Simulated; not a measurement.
GdCu₂Si₂ in the ThCr2Si2-type structure

Computed with an electronic-structure code (plane waves, PAW, 420 eV cutoff): PBE+U (U_eff = 6 eV on Gd 4f), scalar-relativistic, collinear spin, Γ-centred 8×8×8 mesh, 0.05 eV Gaussian smearing. The datasets are the program's generated set soft_2.

```
CELL_PARAMETERS angstrom
-2.00676 2.00676 4.98741
2.00676 -2.00676 4.98741
2.00676 2.00676 -4.98741
ATOMIC_POSITIONS crystal
Gd 0.00000 0.00000 0.00000
Cu 0.75000 0.25000 0.50000
Cu 0.25000 0.75000 0.50000
Si 0.38115 0.38115 0.00000
Si 0.61885 0.61885 0.00000
```

The Crystallography Open Database holds a cell of this formula and space group, from which this one stands far in volume, proportions or bonds. The database's entry of this formula in the relaxed cell's space group, I4/mmm, has axes of 3.922 × 3.922 × 9.993 Å and 15.37 Å³/atom (1988), the relaxed one 4.014 × 4.014 × 9.975 Å and 16.07.

Magnetic state: ferromagnetic, site spin moments Gd 7.08 μB.

The run above is the reference. The same cell was run again with other input settings; several of them aren't fit for production, so the rows show the settings' effect and aren't properties of the material.

| keys changed | outcome | ΔE (meV/atom) | P (GPa) | gap on the mesh (eV) | cell moment (μB) | largest force component (eV/Å) | SCF iterations | rough core-seconds | new warnings |
| --- | --- | --- | --- | --- | --- | --- | --- | --- | --- |
| none (reference) | converged | 0.0 | 0.0 | metal | 7.18 | 0.002 | – | – | – |
| kpoints.mp_grid.shift: [0.5, 0.5, 0.5]; scf.eigensolver.kind: "davidson"; basis.precision: "f64"; scf.initial_density.chi_scale: 0.0 | converged | 1.1 | 0.0 | metal | 7.11 | 0.008 | 12 | 30 | – |
| hamiltonian.hubbard: {"sites": [{"species": "Gd", "l": "f", "u_eff": 6.0}]} → {"sites": [{"species": "Cu", "l": "d", "u_eff": 3.0}], "double_counting": "fll"} | converged | – | 0.8 | metal | 6.94 | 0.213 | 14 | 30 | – |
| scf.mixing.algorithm: "msr1"; scf.mixing.beta: 0.3; scf.mixing.ndim: 16; scf.convergence.dr2_threshold: 1e-09; kpoints.mp_grid.grid: [8, 8, 8] → [10, 10, 10] | converged | -0.8 | 0.1 | metal | 7.08 | 0.010 | 17 | 60 | stress scf threshold loose |
| hamiltonian.pseudopotentials: {"kind": "nc", "accuracy": "standard"} | refused | – | – | – | – | – | 0 | 0.1 | – |
| basis.ecutwfc: 420 → "450 eV"; scf.occupations.width: 0.05 → 0.01 | converged | -0.6 | 0.0 | metal | 7.19 | 0.007 | 15 | 40 | – |
| scf.mixing.preconditioner: "kerker_dos"; scf.convergence.dr2_threshold: 1e-06 | converged | 0.0 | 0.0 | metal | 7.18 | 0.002 | 16 | 40 | force scf threshold loose; stress scf threshold loose |
| scf.initial_density.chi_scale: 0.1 | converged | 0.0 | 0.0 | metal | 7.18 | 0.002 | 15 | 30 | – |

ΔE is the energy with the smearing extrapolated to zero. It is left out where the change alters the Hamiltonian or the spin treatment. The varied runs start from atomic densities (corrected by the program's trained start where that serves), with the default search for lower states unless a row changes it, while the reference went on from a saved state, so a magnet may end in another state whatever the setting.

Q: What happens with these changes: scf.convergence.dr2_threshold: 1e-09; scf.occupations.method: "gaussian" → "fermi_dirac"?

A: outcome converged, ΔE (meV/atom) 0.0, P (GPa) 0.0, gap on the mesh (eV) metal, cell moment (μB) 7.13, largest force component (eV/Å) 0.001, SCF iterations 16, rough core-seconds 30, new warnings stress scf threshold loose.

1 further run (cut off, refused for memory, with changed atoms or starts, or in doubt) is left out.

Of the reference: Spin–orbit coupling, which matters for such heavy elements, is left out. The run wasn't fully tested for a lower electronic state. Site moments are of spin, integrated over atomic spheres. No antiparallel order was tried.

Hardware used for the timed runs behind this: 4 threads of Intel Xeon Platinum 8488C (Sapphire Rapids). The hosts were shared with other jobs. The program was a development build.
